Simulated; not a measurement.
Level of theory: DFT PBE, scalar-relativistic, plane waves, PAW. Settings: cutoff 420 eV, Γ-centred meshes spaced at most about 0.3 Å⁻¹, and about 0.25 Å⁻¹ or finer for metals (2π included), Gaussian smearing. No spin polarisation.

Temperature and zero-point effects are left out.

Two forms of Ge5Pt were relaxed alike.

A.

```yaml
crystal:
  lattice:
    - [3.39928, 0.00000, 0.00000]
    - [-1.69964, 2.94387, 0.00000]
    - [0.00000, 0.00000, 11.70859]
  atoms:
    - { symbol: Ge, position: [0.66667, 0.33333, 0.83280] }
    - { symbol: Ge, position: [0.00000, 0.00000, 0.00000] }
    - { symbol: Ge, position: [0.66667, 0.33333, 0.16720] }
    - { symbol: Ge, position: [0.00000, 0.00000, 0.35647] }
    - { symbol: Ge, position: [0.00000, 0.00000, 0.64353] }
    - { symbol: Pt, position: [0.66667, 0.33333, 0.50000] }
```

B.

```yaml
crystal:
  lattice:
    - [2.32896, 1.34463, 6.32426]
    - [-2.32896, 1.34463, 6.32426]
    - [0.00000, -2.68925, 6.32426]
  atoms:
    - { symbol: Ge, position: [0.63916, 0.63916, 0.63916] }
    - { symbol: Ge, position: [0.36084, 0.36084, 0.36084] }
    - { symbol: Ge, position: [0.86633, 0.86633, 0.86633] }
    - { symbol: Ge, position: [0.13367, 0.13367, 0.13367] }
    - { symbol: Ge, position: [0.50000, 0.50000, 0.50000] }
    - { symbol: Pt, position: [0.00000, 0.00000, 0.00000] }
```

Problem. Which is lower in energy, and by how much?

Solution. B is lower, by 155 meV/atom. A has space group P-6m2 (No. 187), 19.5 Å³/atom and no gap on its mesh; B has space group R-3m (No. 166), 19.8 Å³/atom and no gap. Counting Ge atoms around Pt (those within 1.25 times the shortest such distance or 1.15 times the sum of covalent radii, 1.27 where that leaves under three), A has Pt 6 and B has Pt 8. In A, Ge on a site of symmetry 3m has 3 Ge at 2.77 Å and 3 Ge at 2.96 Å; Ge on a site of symmetry -6m2 is surrounded by 6 Ge at 2.77 Å and 6 Ge at 3.40 Å; Pt is surrounded by 6 Ge at 2.58 Å; 1 more site not described. In B, around Ge on a site of symmetry 3m lie 1 Ge at 2.64 Å, 3 Pt at 2.74 Å, 3 Ge at 2.88 Å and 3 Ge at 3.36 Å; Ge on a second site of symmetry 3m is surrounded by 1 Pt at 2.54 Å, 3 Ge at 2.76 Å, 3 Ge at 2.97 Å and 3 Ge at 3.36 Å; around Pt lie 2 Ge at 2.54 Å and 6 Ge at 2.74 Å; 1 more site not described. Both come from invented guesses. The lowest form computed isn't among them: it has space group P-3m1 (No. 164), 22.0 Å³/atom and lies 107 meV/atom below the best shown.

Spin–orbit coupling, which can matter for Pt, is left out. Cells relaxed within their symmetry can be saddle points. Some candidate types were left out of the draw beforehand, so a known form may be missing.
